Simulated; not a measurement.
Below is a relaxed structure of Ti2VO6. The cell was found from a structure generator's guess, not taken from experiment.

Method: DFT PBE, scalar-relativistic, plane waves, PAW. Cutoff 420 eV, Γ-centred mesh, Gaussian smearing, collinear spin.

```
Ti V O
1.0
     2.86888   -4.91541    0.00000
     2.86888    4.91541    0.00000
     0.00000    0.00000    6.27911
Ti V O
2 1 6
Direct
  0.00000 0.50000 0.33278
  0.50000 0.00000 0.66722
  0.00000 0.00000 0.00000
  0.07004 0.28013 0.16210
  0.71029 0.28971 0.50000
  0.71987 0.92996 0.83790
  0.28013 0.07004 0.83790
  0.28971 0.71029 0.50000
  0.92996 0.71987 0.16210
```

Energies over the elements count from the elements' standard structures at the same level (O₂ as a molecule), with no fitted energy shifts.

Q: What space group does it have?

A: C222 (No. 21). Conventional cell: a = 5.738 Å, b = 9.831 Å, c = 6.279 Å. Ti is surrounded by 4 O at 1.82–1.83 Å; V is surrounded by 4 O at 1.76 Å; around O on a site of symmetry 1 lie 1 V at 1.76 Å and 1 Ti at 1.83 Å; O on a site of symmetry 2 has 2 Ti at 1.82 Å.

Q: How far does it lie from the elements in energy?

A: −2.77 eV/atom. Whether it is stable depends on the other phases of the system, which aren't compared here.

Q: Is it a metal?

A: Yes, bands cross the Fermi level on the 8×8×6 mesh.

Q: Which magnetic moments does it keep?

A: 0.11 μB per atom net, the space between the atoms included; by site: V 0.5 μB.

The last run used collinear spin, an 8×8×6 mesh (in the run's order of axes) for its 9-atom cell and Gaussian smearing of 0.10 eV. In such compounds of Ti and V a zero gap at this level may well be an artefact, since no Hubbard U is applied. Another magnetic order may lie lower. Symmetry constrained the relaxation, so the result can be a saddle point.

Wall-clock times with 9 atoms in the input, where recorded: PBE single point, 23 s; PBE cell relaxation (2 runs), 3.3 to 9.9 min each. They ran on 4 threads of Arm Neoverse V1. Launch command: `dft run input.yaml --threads 4 --pin off --max-ram 8192MiB --backend cpu --events-out ev --progress --plain --runs-dir out`. This isn't a like-for-like benchmark. The hosts were shared, so the times are rough. The program was a development build.
